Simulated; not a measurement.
A crystal relaxed with r2SCAN in a plane-wave code has space group R-3m:H (No. 166) and a = 3.541 Å, c = 18.143 Å.

```
atom  site       x       y       z
  Zr    3a  0.0000  0.0000  0.0000
   O    6c  0.3333  0.6667  0.7917
   O    6c  0.6667  0.3333  0.7095
  Xx    3b  0.6667  0.3333  0.8333
```

r2SCAN gives an indirect gap of 3.12 eV, from F to Γ; the least direct gap is 3.35 eV at F. With HSE06 the valence top lies at F and the conduction bottom at Γ, 4.02 eV higher; the smallest vertical gap, at F, is 4.36 eV. Meshes: r2SCAN 8×8×8, HSE06 6×6×6.

Question: Which element is Xx?
A. Pb
B. Ti
C. Sn
D. C

Answer: C. Xx is Sn: ZrSnO4 on the sites of the cubic fluorite structure (relaxed group R-3m). Zr has 8 O at 2.19–2.27 Å; O has 3 Sn at 2.18 Å and 1 Zr at 2.27 Å; O has 3 Zr at 2.19 Å and 1 Sn at 2.25 Å; Sn has 8 O at 2.18–2.25 Å.

(Calculated; spin-unpolarised; the phase may be known or hypothetical.)

Spin-orbit coupling is left out, which matters wherever the heavy atoms make up the band edges.

Timing: 6 timed runs behind this (inputs of 6 atoms) needed 3.2 s to 4.6 min of wall time each (median 28 s), on 4 threads of AMD EPYC 7R43 (Zen 3). For example: r2SCAN single point, 5.3 s; HSE06 single point, 4 min. Each time covers all that its run computed. The hosts were shared, so the times are rough. The program was a development build.
